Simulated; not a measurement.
Method: DFT PBE, scalar-relativistic, plane waves, PAW. Cutoff 420 eV, Γ-centred meshes of about 0.25 Å⁻¹ or finer for metals and 0.3 Å⁻¹ for insulators (2π included), Gaussian smearing. These runs have no spin polarisation.

A search over trial structures of Ta₂NiP₄ gave this relaxed cell.

```xyz
7
Lattice="3.3213 0.0000 0.0000 -1.6607 2.8763 0.0000 0.0000 0.0000 11.0362" Properties=species:S:1:pos:R:3 pbc="T T T"
Ta    0.0000    0.0000    2.6396
Ta    0.0000    0.0000    8.3965
Ni    0.0000    0.0000    5.5181
P     1.6607    0.9588    4.2647
P     0.0000    1.9176    6.7715
P     0.0000    1.9176   10.1002
P     1.6607    0.9588    0.9359
```

Wave vectors count in units of this cell's reciprocal vectors.

Problem. Does it survive phonon and random-displacement tests?

Solution. No. The phonons on a 3×3×1 q mesh of the computed 7-atom cell go imaginary, to 75i cm⁻¹ at q = (0.00, 0.00, 0.00). (Phonon run: 12×12×4 k mesh, Gaussian smearing of 0.10 eV.) With atoms moved at random and symmetry off, it falls by 26 meV/atom into C2/m (No. 12). Conventional cell: a = 5.929 Å, b = 3.276 Å, c = 10.893 Å, β = 92.8°. Around Ta lie 6 P at 2.48–2.65 Å and 1 Ni at 2.85 Å; Ni has 6 P at 2.30–2.32 Å and 2 Ta at 2.85 Å; P on its first site is surrounded by 3 Ni at 2.30–2.32 Å and 3 Ta at 2.51–2.52 Å; P on its second site has 2 P at 2.40 Å, 1 Ta at 2.48 Å and 2 Ta at 2.65 Å.

Space group C2/m (No. 12). a = 5.929 Å, b = 3.276 Å, c = 10.893 Å, α = 90.00°, β = 92.77°, γ = 90.00°
```csv
atom,site,symmetry,x,y,z
Ta,4i,m,0.9785,0.0000,0.7380
Ni,2a,2/m,0.0000,0.0000,0.0000
P,4i,m,0.8188,0.5000,0.8852
P,4i,m,0.7340,0.0000,0.4195
```

Spin–orbit coupling, which can matter for Ta, is left out. Spin polarisation was left out, though Ni can carry moments; a magnetic state may lie lower. Phonons of metals hang on the k mesh and the smearing.

Wall time of the runs, where recorded: PBE cell relaxation (2 runs, 7 atoms), 1.9 to 3.6 min each on one thread; PBE phonon run, 19 min on 3 threads. They ran on Arm Neoverse V1. Launch command of the longest: `dft run input.yaml --threads 3 --pin off --max-ram 7680MiB --backend cpu --events-out ev --progress --plain --runs-dir out`. This isn't a like-for-like benchmark. The hosts were shared with other jobs. The program was a development build.
